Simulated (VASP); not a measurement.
Here is a VASP 6.6.1 calculation.

Contents of INCAR:

```
SYSTEM = VN
  ALGO = Normal
  DIPOL = 0.5 0.5 0.500
  EDIFF = 1E-6
  ENCUT = 700
  GGA = PE
  IDIPOL = 3
  ISIF = 2
  ISMEAR = 1
  KPAR = 2
  LASPH = .True.
  LCHARG = .True.
  LDIPOL = .True.
  LREAL = .False.
  LVACPOTAV = .True.
  LVHAR = .True.
  LWAVE = .False.
  NELM = 100
  PREC = Accurate
  SIGMA = 0.1
```

File KPOINTS:

```
k-points
0
Gamma
  13 13 1
  0 0 0
```

File POSCAR:

```
VN                                      
1.0
    2.9121486000      0.0000000000      0.0000000000
    0.0000000000      2.9121486000      0.0000000000
    0.0000000000      0.0000000000     20.1776000000
  V               N             
     4     4
Direct
     0.0000000000000000    0.0000000000000000    0.3533316148754546
     0.5000000000000000    0.5000000000000000    0.4444247121445811
     0.0000000000000000    0.0000000000000000    0.5555752878554189
     0.5000000000000000    0.5000000000000000    0.6466683851245456
     0.5000000000000000    0.5000000000000000    0.3401410568961633
     0.0000000000000000    0.0000000000000000    0.4492220887811202
     0.5000000000000000    0.5000000000000000    0.5507779112188800
     0.0000000000000000    0.0000000000000000    0.6598589431038367
```

Potentials or basis: VASP PAW PBE potentials, release 64 (V_sv, N).

The run is started by

```console
$ cat potpaw_PBE.64/V_sv/POTCAR potpaw_PBE.64/N/POTCAR > POTCAR
$ mpirun -np 2 vasp_std > vasp.out
```

**Question.** Estimate the work function of the upper face.

**Answer.** 3.84 eV.

**Question.** Predict the work function of the lower face.

**Answer.** 3.84 eV.

**Question.** What does it give for the largest force?

**Answer.** 0.010 eV/Å.

**Question.** What does it give for the band gap on the k mesh?

**Answer.** None (metal or under the smearing width).

Forces in eV/Å, atoms in the order of the input:
```
V    0.000  0.000 -0.009
V    0.000  0.000 -0.002
V    0.000  0.000  0.002
V    0.000  0.000  0.009
N    0.000  0.000 -0.010
N    0.000  0.000  0.004
N    0.000  0.000 -0.004
N    0.000  0.000  0.010
```

Caveat: the run has no spin polarisation. With open d or f shells a metallic result of PBE can be an artefact of self-interaction; +U or a hybrid may open a gap.

Run time: the VASP run behind this took 3.8 min of wall time on 2 MPI ranks of AMD EPYC 9R14 (Zen 4). The host was shared, so the time is rough.
